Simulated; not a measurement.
Computed with DFT PBE, scalar-relativistic, plane waves, PAW. All cells share a 420 eV cutoff and Γ-centred k meshes spaced about 0.3 Å⁻¹ or finer (0.25 for metals, 2π included). No spin polarisation.

These are static total energies at zero pressure.

Two relaxed structures of Zr3AlN3:

A. Space group P3m1 (No. 156), trigonal, a = 3.175 Å, c = 10.466 Å. Zr on its first site has 6 N at 2.24–2.34 Å, 3 Al at 3.15 Å and 9 Zr at 3.17–3.26 Å; Zr on its second site is surrounded by 6 N at 2.30–2.32 Å and 12 Zr at 3.17–3.26 Å; around Zr on its third site lie 3 N at 2.25 Å, 3 Al at 3.11 Å and 9 Zr at 3.17–3.26 Å; Al has 3 N at 2.14 Å and 6 Zr at 3.11–3.15 Å; N on its first site is surrounded by 3 Al at 2.14 Å and 3 Zr at 2.34 Å; 2 more sites not described.

B. Space group P-6m2 (No. 187), hexagonal, a = 3.265 Å, c = 9.964 Å. Zr on a site of symmetry 3m is surrounded by 4 N at 2.28–2.30 Å and 3 Al at 2.96 Å; Zr on a site of symmetry -6m2 is surrounded by 6 N at 2.34 Å; around Al lie 3 N at 1.89 Å and 6 Zr at 2.96 Å; N on a site of symmetry -6m2 has 3 Al at 1.89 Å and 2 Zr at 2.28 Å; around N on a site of symmetry 3m lie 6 Zr at 2.30–2.34 Å and 1 N at 2.76 Å.

**Question.** Which form is favoured at zero pressure, and by what margin per atom?

**Answer.** B is lower, by 26 meV/atom. A has space group P3m1 (No. 156), 13.0 Å³/atom and no gap on its mesh; B has space group P-6m2 (No. 187), 13.1 Å³/atom and no gap. Counting N atoms around Al and Zr (those within 1.25 times the shortest such distance or 1.15 times the sum of covalent radii; a slash parts the counts of unlike sites), A has Zr 3/6, Al 3 and B has Zr 4/6, Al 3. Both come from trial cells of a structure search, whose lowest cell (P4/mmm, 12.8 Å³/atom) lies 70 meV/atom below the lower of the two.

For metals, differences of a few meV/atom aren't resolved. Trial moments fell under 0.15 μB along the way in P3m1 and P-6m2; another start might hold them. With atoms moved at random, A and B came back. Some types were kept out of the candidates beforehand, so the set may lack a known form.

Wall-clock times with 7 atoms in the input, where recorded: PBE single point (2 runs), 15 to 20 s each; PBE cell relaxation (3 runs), 77 s to 2.3 min each. They ran on one thread of Arm Neoverse V2. Launch command: `dft run input.yaml --threads 1 --pin off --max-ram 2560MiB --backend cpu --events-out ev --progress --plain --runs-dir out`. Each time covers all that its run computed. The hosts were shared, so the times are rough. The program was a development build.
